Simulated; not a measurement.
**Is this ZrTi3O8 structure stable?**

It was reached by relaxing an invented guess, and it needn't be the stable form of this composition.

Computed with DFT PBE, scalar-relativistic, plane waves, PAW. Cutoff 420 eV, Γ-centred 8×8×4 mesh (12-atom cell), Gaussian smearing of 0.02 eV, no spin polarisation.

```cif
data_structure
_symmetry_space_group_name_H-M 'P-4m2'
_symmetry_Int_Tables_number 115
_cell_length_a 3.8582
_cell_length_b 3.8582
_cell_length_c 9.9792
_cell_angle_alpha 90.000
_cell_angle_beta 90.000
_cell_angle_gamma 90.000
_cell_volume 148.54
loop_
_atom_site_label
_atom_site_type_symbol
_atom_site_symmetry_multiplicity
_atom_site_Wyckoff_symbol
_atom_site_fract_x
_atom_site_fract_y
_atom_site_fract_z
_atom_site_occupancy
Zr1 Zr 1 c 0.50000 0.50000 0.50000 1
Ti1 Ti 1 a 0.00000 0.00000 0.00000 1
Ti2 Ti 2 g 0.00000 0.50000 0.23654 1
O1 O 2 g 0.00000 0.50000 0.43810 1
O2 O 2 g 0.50000 0.00000 0.96109 1
O3 O 2 e 0.00000 0.00000 0.19861 1
O4 O 2 f 0.50000 0.50000 0.72152 1
```

The zero of energy is the elements' standard structures at the same level (O₂ as a molecule); no fitted shifts are applied.

Question: These tests were run: energy against the elements; phonons on a 2×2×1 q mesh. What do they show?

Answer:

```
                       test                             result
energy against the elements                     −3.121 eV/atom
  phonons on a 2×2×1 q mesh  imaginary modes down to 137i cm⁻¹
```

It fails one test: phonons on a 2×2×1 q mesh. So it isn't even a local minimum.

The run for the phonons used an 8×8×4 k mesh.

Wall time of the runs, where recorded: PBE single point (12 atoms), 30 s; PBE cell relaxation (2 runs, 12 atoms), 91 s to 3.6 min each; PBE phonon run, 66 min. They ran on 4 threads of AMD EPYC (Zen 3). Launch command: `dft run input.yaml --threads 4 --pin off --max-ram 8192MiB --backend cpu --events-out ev --progress --plain --runs-dir out`. Each time covers all that its run computed. The hosts were shared, so the times are rough. The program was a development build.
